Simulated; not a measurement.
## CeS in the antiNiAs structure

The computed numbers are results of PBE, scalar-relativistic (collinear spin) in a plane-wave PAW code at 420 eV, Γ-centred 10×10×6 mesh, 0.05 eV Gaussian smearing. The datasets are the program's generated set soft_2.

```
CELL_PARAMETERS angstrom
3.93409 0.00000 0.00000
-1.96704 3.40702 0.00000
0.00000 0.00000 6.91690
ATOMIC_POSITIONS crystal
Ce 0.33333 0.66667 0.25000
Ce 0.66667 0.33333 0.75000
S 0.00000 0.00000 0.00000
S 0.00000 0.00000 0.50000
```

This is a trial structure; measured cells of the compound in the Crystallography Open Database are in space group Fm-3m (rock salt).

Magnetic state: non-magnetic, site spin moments none.

The cell is relaxed to zero pressure at this level.

Path: Γ–M–K–Γ–A–L–H–A | L–M | H–K, with Γ = (0.000, 0.000, 0.000), M = (0.500, 0.000, 0.000), K = (0.333, 0.333, 0.000), A = (0.000, 0.000, 0.500), L = (0.500, 0.000, 0.500), H = (0.333, 0.333, 0.500) in reciprocal vectors of the calculation's cell.

Problem. Is it a metal or an insulator, and if it has a gap, where are the band edges on this path?

Solution. A metal: bands cross the Fermi level.

Bands as a text map, energy in eV from the Fermi level (dashes), each leg drawn with the same width, + spin up, o spin down, # both:
```
  2.86 | #######  #    #  ###     #     ##       ##   #         ######     
  2.57 |#   ######       ##  ### #      #            #           ##        
  2.29 | ### # # ##     # ###  ###     #               #        ###        
  2.00 |#          #    #  # ##   #####               ####     #           
  1.71 |  ###       #  # #  #    ###                         ##            
  1.43 | ##          #     ##  ### ###          ####    ##  #      #####   
  1.14 |#  #         ##   #  ######   ##########    ####  ##            ###
  0.86 |#############  ## #######                           #######        
  0.57 |###################################################################
  0.29 |###################################################################
  0.00 |##-####-############-#########----------####----##---------########
 -0.29 | ###   #     # # ####   ####  ##########    ####  #########        
 -0.57 |###         #   #  #####                           ##              
 -0.86 |   #       #     ##                                  ##            
 -1.14 |    ##   ##                                            ##          
 -1.43 |      ###                                                ##        
 -1.71 |                                                                   
 -2.00 |                                                                   
 -2.29 |                                                                   
 -2.57 |##                  ###                                            
 -2.86 |  #######         ##   #                                 ##        
 -3.14 |      ######    ##      #                              ####        
 -3.43 |    ##   #  #### #       #             #####          ##   ###   ##
 -3.71 |####      ##    # #########          ##     ###     ##        ###  
 -4.00 |####        #  # ####################          ######        # ##  
 -4.29 |  # ##       #  # #        #    ##    #########    ####    ##    # 
 -4.57 |   # ############# #        ##### ####        #############  ######
 -4.86 |    #        ###  #              #####       #    ##            ###
        Γ      M      K      Γ      A      L      H      AL       MH      K
```

No spin–orbit coupling, a notable omission for heavy elements. The run wasn't fully tested for a lower electronic state.

A lower state of the open shells can't be excluded, and forces and pressures are less sure for it.

Timing: the run behind this (4 atoms in its input, 3 SCF iterations) needed 62 s of wall time on 2 threads of Arm Neoverse V2, with a peak memory of 0.88 GiB. Command: `dft run input.yaml --threads 2 --pin off --max-ram 2662MiB --backend cpu --events-out ev --progress --plain --runs-dir out`. The host was shared, so the time is rough. The program was a development build.
